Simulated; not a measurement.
# Ga started on a Ge site in diamond Ge, 128 atoms, charge +1

All numbers come from an electronic-structure code (PAW, plane waves, no spin–orbit coupling) at the single k point (¼, ¼, ¼) without its symmetry partners. The atoms were relaxed with PBEsol in a fixed cell; other functionals are single points on those atoms unless said otherwise. The valence top and gap of the host come from its small cell on a dense mesh, with the band extrema sought between the mesh points, lined up by the mean potential, PBEsol gap 0.00 eV, r²SCAN gap 0.35 eV. The charge correction uses an assumed dielectric constant of 16.0.

Cell: a = 16.053 Å, b = 16.053 Å, c = 16.053 Å, α = 60.00°, β = 60.00°, γ = 60.00°.

Nearest atoms after relaxation, from the placed atom (for vacancies from the middle of the vacant sites): Ge at 2.42 Å, Ge at 2.42 Å, Ge at 2.43 Å, Ge at 2.44 Å.

Chemical potentials μ are those of reference phases of the elements at zero temperature by the same functional (the usual solids, diamond for C, grey Sn, and the molecules H2, N2, O2, F2, Cl2, Br2 and S8).

```csv
functional,E(defect) − E(host) − Σ nμ + q·E_VBM (eV),monopole (eV),alignment (eV),formation energy at E_F = VBM (eV),moment (μB),"wall time, shared host"
PBEsol,0.08,0.09,-0.06,0.11,0.0,14 s on NVIDIA GB200 (relaxation)
```

Estimate the formation energy and moment that r²SCAN gives on these atoms.

0.12 eV at E_F = VBM (0.09 eV before the monopole term 0.09 eV and the alignment -0.06 eV), moment 0.0 μB.

r²SCAN one-electron levels near the gap (the ten most localised at most), from the host's valence top, not corrected for the charge's images:

```tsv
level (eV)	spin	filling	atoms sharing it	element of the atom with most weight
-0.04	up	0.93	120.5	spread
-0.04	down	0.93	120.5	spread
0.01	up	0.07	119.6	spread
0.01	down	0.07	119.6	spread
0.53	up	0.00	124.8	spread
0.53	down	0.00	124.8	spread
```

The charge may sit partly in a band of the host, at the cell's one k point and not at the band edge; then the formation energy is too high and the charge correction doesn't apply as it stands.

One k point and a cell of this size can leave errors of several tenths of an eV in such numbers.

The positive charge state is probably not a donor state of gallium, but a negatively ionised acceptor accompanied by two holes in the germanium valence band. Gallium brings one valence electron fewer than germanium, so completing its tetrahedral bonds takes an electron from the band, and the imposed positive charge removes another. The partly filled levels fit this picture: they are spread over about 120 atoms, with no sign of an orbital confined to gallium. The missing electrons are shared equally between the spin channels, which accounts for the zero moment; in such extended states, exchange gains little from aligning the spins.

The Ge neighbours at 2.42 to 2.44 Å lie close to the normal bond length of the host, as expected from the similar covalent radii of the two elements, so size mismatch should add little strain energy. The near-equal formation energies from the two functionals therefore do not establish a deep donor level. Gallium's familiar shallow acceptor level would have to come from comparing the neutral and negative states.
